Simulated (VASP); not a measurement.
# Ti3N4 (a cell with a defect) in VASP: relaxation of cell and atoms with LDA

Aim: the relaxation of cell and atoms of Ti3N4 (a cell with a defect) with LDA.

All numbers are computed with VASP 6.6.1; they aren't measurements. Logs are shortened: lines on timing, memory, paths and dates and some standing lists are left out, and cuts for length are marked.

**1. Starting point**

The cell holds a defect, 7 atoms: a = 4.240 Å, b = 4.240 Å, c = 4.240 Å, α = 90.00°, β = 90.00°, γ = 90.00°.

The cell was built by a generator and needn't be a form met in nature.

**2. Relaxation of cell and atoms, LDA**

Input file INCAR:

```
PREC = Accurate
ENCUT = 600
EDIFF = 1E-6
ISMEAR = 1
SIGMA = 0.2
LREAL = F
LASPH = T
NELM = 80
ALGO = Normal
ISIF = 3
LWAVE = F
LCHARG = F
IBRION = 2
NSW = 40
EDIFFG = -0.02
KPAR = 4
```

Input file KPOINTS:

```
Automatic mesh
0
Gamma
  10 10 10
```

Input file POSCAR:

```
Ti3N4
1.0
    4.2400000000      0.0000000000      0.0000000000
    0.0000000000      4.2400000000      0.0000000000
    0.0000000000      0.0000000000      4.2400000000
Ti N
3 4
Direct
    0.0000000000      0.5000000000      0.5000000000
    0.5000000000      0.0000000000      0.5000000000
    0.5000000000      0.5000000000      0.0000000000
    0.5000000000      0.5000000000      0.5000000000
    0.5000000000      0.0000000000      0.0000000000
    0.0000000000      0.5000000000      0.0000000000
    0.0000000000      0.0000000000      0.5000000000
```

Potentials or basis: VASP PAW LDA potentials, release 64 (Ti_sv, N).

Started as:

```sh
> cat potpaw_LDA.64/Ti_sv/POTCAR potpaw_LDA.64/N/POTCAR > POTCAR
> mpirun -np 4 vasp_std > vasp.out
```

OUTCAR:

```text
PREC = Accurate
   ENCUT = 600
   EDIFF = 1E-6
   ISMEAR = 1
   LREAL = F
   LASPH = T
   NELM = 80
   ISIF = 3
   IBRION = 2
   NSW = 40
   EDIFFG = -0.02

 ion  position               nearest neighbor table
   1  0.000  0.500  0.500-   4 2.12   6 2.12   7 2.12   6 2.12   7 2.12   4 2.12
   2  0.500  0.000  0.500-   4 2.12   5 2.12   7 2.12   5 2.12   4 2.12   7 2.12
   3  0.500  0.500  0.000-   4 2.12   5 2.12   6 2.12   4 2.12   5 2.12   6 2.12
   4  0.500  0.500  0.500-   1 2.12   2 2.12   3 2.12   3 2.12   2 2.12   1 2.12
   5  0.500  0.000  0.000-   2 2.12   3 2.12   2 2.12   3 2.12
   6  0.000  0.500  0.000-   1 2.12   3 2.12   1 2.12   3 2.12
   7  0.000  0.000  0.500-   1 2.12   2 2.12   1 2.12   2 2.12

  LATTYP: Found a simple cubic cell.
 ALAT       =     4.2400000000

  Lattice vectors:

 A1 = (   4.2400000000,   0.0000000000,   0.0000000000)
 A2 = (   0.0000000000,   4.2400000000,   0.0000000000)
 A3 = (   0.0000000000,   0.0000000000,   4.2400000000)

Analysis of symmetry for initial positions (statically):
=====================================================================
 Subroutine PRICEL returns:
 Original cell was already a primitive cell.

 Routine SETGRP: Setting up the symmetry group for a
 simple cubic supercell.

 Subroutine GETGRP returns: Found 48 space group operations
 (whereof 48 operations were pure point group operations)
 out of a pool of 48 trial point group operations.

The static configuration has the point symmetry O_h .

Analysis of symmetry for dynamics (positions and initial velocities):
=====================================================================
 Subroutine PRICEL returns:
 Original cell was already a primitive cell.

 Routine SETGRP: Setting up the symmetry group for a
 simple cubic supercell.

 Subroutine GETGRP returns: Found 48 space group operations
 (whereof 48 operations were pure point group operations)
 out of a pool of 48 trial point group operations.

The dynamic configuration has the point symmetry O_h .

 Subroutine INISYM returns: Found 48 space group operations
 (whereof 48 operations are pure point group operations),
 and found     1 'primitive' translations

----------------------------------------------------------------------------------------

                                     Primitive cell

  volume of cell :      76.2250

  direct lattice vectors                    reciprocal lattice vectors
     4.240000000  0.000000000  0.000000000     0.235849057  0.000000000  0.000000000
     0.000000000  4.240000000  0.000000000     0.000000000  0.235849057  0.000000000
[... 104 lines left out ...]
   TEBEG  =    0.0;   TEEND  =   0.0 temperature during run
   PSTRESS=    0.0 pullay stress
   NELECT =      56.0000    total number of electrons
   NUPDOWN=      -1.0000    fix difference up-down
   EMIN   =  10.00;   EMAX   =-10.00  energy-range for DOS
   EFERMI =   0.00;   METHOD = LEGACY
   ISMEAR =     1;   SIGMA  =   0.20  broadening in eV -4-tet -1-fermi 0-gaus
   EFERMI_NEDOS =   21; number of points for ismear=-14 and -15
   IALGO  =     38    algorithm
   IMIX   =      4    mixing-type and parameters
     AMIX     =   0.40;   BMIX     =  1.00
     AMIX_MAG =   1.60;   BMIX_MAG =  1.00
  volume/ion in A,a.u.               =      10.89        73.48
  Fermi-wavevector in a.u.,A,eV,Ry     =   1.477197  2.791497 29.689409  2.182110
  Thomas-Fermi vector in A             =   2.591630
   LORBIT       =      0    0 simple, 1 ext, 2 COOP (PROOUT), +10 PAW based schemes
   GGA     = CA    functional components
   LHFCALC =     F    Hartree Fock is set to
   AEXX    =    0.0000 exact exchange contribution
   IVDW    =     0    specifies the selected vdW correction
   LEPSILON=     F    determine dielectric tensor
   LRPA    =     F    only Hartree local field effects (RPA)
 conjugate gradient relaxation of ions
 non-spin polarized calculation
 Methfessel and Paxton  Order N= 1 SIGMA  =   0.20
  energy-cutoff  :      600.00
  volume of cell :       76.23
 maximum number of plane-waves:      2562
 NGX is ok and might be reduce to    36
   NGX = 17   NGY = 17   NGZ = 17

--------------------------------------- Ionic step        1  -------------------------------------------

 number of electron      55.9999982 magnetization

 Free energy of the ion-electron system (eV)
  ---------------------------------------------------
  ext. energy  EPLUGINS =         0.00000000
  ---------------------------------------------------
  free energy    TOTEN  =       -71.32611175 eV

  energy without entropy =      -71.32445038  energy(sigma->0) =      -71.32555796

------------------------ aborting loop because EDIFF is reached ----------------------------------------

  FORCE on cell =-STRESS in cart. coord.  units (eV):
  Direction    XX          YY          ZZ          XY          YZ          ZX
  --------------------------------------------------------------------------------------
  -------------------------------------------------------------------------------------
  Total      -11.9370160    -11.9370160    -11.9370160      0.0000000      0.0000000     -0.0000000
  in kB     -250.9046943   -250.9046943   -250.9046943      0.0000000      0.0000000     -0.0000000
  external PRESSURE =    -250.9046943 kB  Pullay stress =       0.0000000 kB
[... 28 lines left out ...]
--------------------------------------- Ionic step        2  -------------------------------------------

 number of electron      56.0000013 magnetization

 E-fermi :  10.1189     XC(G=0): -13.6439

 val. band max:       10.1057939507   @ k =   0.1000   0.1000   0.0000
 cond. band min:      10.1442404541   @ k =   0.4000   0.4000   0.2000
 fundamental gap:      0.0384465033
 Fermi energy:        10.1188611970

 k-point     1 :       0.0000    0.0000    0.0000
  band No.  band energies     occupation
      1     -45.8159      2.00000
      2     -45.5192      2.00000
      3     -45.5192      2.00000
      4     -22.9968      2.00000
      5     -22.9968      2.00000
      6     -22.9968      2.00000
[... 936 lines left out ...]
--------------------------------------- Ionic step        4  -------------------------------------------

 number of electron      56.0000011 magnetization

 Free energy of the ion-electron system (eV)
  ---------------------------------------------------
  ext. energy  EPLUGINS =         0.00000000
  ---------------------------------------------------
  free energy    TOTEN  =       -72.01558239 eV

  energy without entropy =      -72.01973481  energy(sigma->0) =      -72.01696653

 E-fermi :   8.2794     XC(G=0): -12.8486

 val. band max:        8.2677562510   @ k =   0.2000   0.2000   0.0000
 cond. band min:       8.2862182153   @ k =   0.3000   0.3000   0.1000
 fundamental gap:      0.0184619643
 Fermi energy:         8.2794268143

 k-point     1 :       0.0000    0.0000    0.0000
  band No.  band energies     occupation
      1     -48.0260      2.00000
      2     -47.8664      2.00000
      3     -47.8664      2.00000
      4     -24.9906      2.00000
      5     -24.9906      2.00000
      6     -24.9906      2.00000
[... 889 lines left out ...]
  FREE ENERGIE OF THE ION-ELECTRON SYSTEM (eV)
  ---------------------------------------------------
  free  energy   TOTEN  =       -72.0155823931 eV

  energy  without entropy=      -72.0197348144  energy(sigma->0) =      -72.01696653

 reached required accuracy - stopping structural energy minimisation
```

OSZICAR:

```text
N       E                     dE             d eps       ncg     rms          rms(c)
DAV:   1     0.793282958881E+03    0.79328E+03   -0.31423E+04  3736   0.224E+03
DAV:   2     0.552470859363E+02   -0.73804E+03   -0.72753E+03  3705   0.636E+02
DAV:   3    -0.829367647366E+02   -0.13818E+03   -0.13535E+03  5961   0.215E+02
[... 52 lines left out ...]
DAV:   4    -0.720154376182E+02    0.49900E-03   -0.36683E-03  5212   0.447E-01    0.525E-02
DAV:   5    -0.720155051069E+02   -0.67489E-04   -0.49268E-04  5422   0.139E-01    0.340E-02
DAV:   6    -0.720155276521E+02   -0.22545E-04   -0.19862E-05  5427   0.230E-02    0.305E-02
DAV:   7    -0.720155825960E+02   -0.54944E-04   -0.12767E-04  5693   0.657E-02    0.950E-03
DAV:   8    -0.720155821030E+02    0.49303E-06   -0.18273E-05  5196   0.298E-02    0.623E-03
DAV:   9    -0.720155823931E+02   -0.29017E-06   -0.56883E-07  2016   0.501E-03
   4 F= -.72015582E+02 E0= -.72016967E+02  d E =-.689471E+00
```

It took 2.3 min on 4 MPI ranks of Intel Xeon Platinum 8488C (Sapphire Rapids), shared host; peak memory 0.27 GiB.

What came out:

```
Free energy                            : -72.0156 eV
Relaxed volume                         : 9.75 Å³/atom
Relaxed cell                           : a = 4.087 Å, b = 4.087 Å, c = 4.087 Å, α = 90.00°, β = 90.00°, γ = 90.00°
Space group after relaxing (to 0.05 Å) : Pm-3m (No. 221)
Energy gained by relaxing              : 98.5 meV/atom
Ionic steps                            : 4
Pressure after relaxing                : -0.2 GPa
Band gap on the k mesh                 : none (metal or under the smearing width)
```

The path:
| step | energy change (eV) | largest force (eV/Å) | pressure (GPa) | volume (Å³) |
| --- | --- | --- | --- | --- |
| 1 | 0.0000 | 0.0000 | -25.09 | 76.23 |
| 2 | 0.7756 | 0.0000 | 57.14 | 58.92 |
| 3 | -0.6885 | 0.0000 | -1.19 | 68.52 |
| 4 | -0.6895 | 0.0000 | -0.24 | 68.28 |

Final structure:
```
CELL_PARAMETERS angstrom
4.08724 0.00000 0.00000
0.00000 4.08724 0.00000
0.00000 0.00000 4.08724
ATOMIC_POSITIONS crystal
Ti 0.00000 0.50000 0.50000
Ti 0.50000 0.00000 0.50000
Ti 0.50000 0.50000 0.00000
N 0.50000 0.50000 0.50000
N 0.50000 0.00000 0.00000
N 0.00000 0.50000 0.00000
N 0.00000 0.00000 0.50000
```
